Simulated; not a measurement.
**PdS2: a single-point run**

The task is a single-point run on PdS2. The structure is shown as the input types it. The cell is built on a prototype (CdI2 type) and needn't be the phase found in nature.

Method: density functional or hybrid calculation with the settings of its input, plane waves (as first typed).

1 further run of the same task is left out (it didn't finish).

### 1 The structure to begin with

Symmetry: P-3m1, No. 164, trigonal system. The conventional cell has a = 3.560 Å, b = 3.560 Å, c = 4.767 Å, α = 90.00°, β = 90.00°, γ = 120.00°. Around Pd (site symmetry -3m) lie 6 S at 2.40 Å. S (site symmetry 3m) has 3 Pd at 2.40 Å as nearest neighbours.

Structure file:

```cif
data_structure
_symmetry_space_group_name_H-M 'P 1'
_symmetry_Int_Tables_number 1
_cell_length_a 3.5598
_cell_length_b 3.5598
_cell_length_c 4.7666
_cell_angle_alpha 90.000
_cell_angle_beta 90.000
_cell_angle_gamma 120.000
_cell_volume 52.31
loop_
_atom_site_label
_atom_site_type_symbol
_atom_site_fract_x
_atom_site_fract_y
_atom_site_fract_z
_atom_site_occupancy
Pd1 Pd 0.00000 0.00000 0.00000 1
S1 S 0.33333 0.66667 0.25825 1
S2 S 0.66667 0.33333 0.74175 1
```

### 2 The calculation

input.yaml

```yaml
crystal:
  lattice:
    - [3.5597704388, 0.0, 0.0]
    - [-1.7798852194, 3.0828516317, 0.0]
    - [0.0, 0.0, 4.766570252]
  atoms:
    - { symbol: Pd, position: [0.0, 0.0, 0.0] }
    - { symbol: S, position: [0.3333333333, 0.6666666667, 0.2582536229] }
    - { symbol: S, position: [0.6666666667, 0.3333333333, 0.7417463771] }
kpoints:
  mp_grid: { grid: [6, 6, 2] }
hamiltonian:
  xc: hse06
scf:
  occupations: { method: fermi_dirac, width: 0.02 }
  n_extra_bands: 4
  exx: { max_outer_iter: 2 }
output:
  forces: true
  stress: true
  eigenvalues: true
```

Command:

```console
> dft run input.yaml --threads 4 --pin off --max-ram 3686MiB --backend cpu --events-out ev --progress --plain --runs-dir out
```

What happens when this is run?

The program finished normally, with warnings (filled band counts differ across k points, stress exchange threshold loose, stress scf threshold loose). Its log warns: «output.stress: scf.convergence.dr2_threshold = 1e-7 eV (the SCF's general default) is looser than the 3e-10 eV advised for a printed stress (1e-10 eV for each atom of the ...»

The suspect setting: scf.exx.max_outer_iter is 2. The risk: too low a cap on iterations. It still converged here, which does not make the setting sound.

To check: delete scf.exx.max_outer_iter (the default then holds).

Of two timed runs behind this (inputs of 3 atoms), the shorter took 33 s of wall time and the longer 36 s, on 4 threads (processor not recorded). Of these: HSE06 single point, 36 s. The program was a development build.
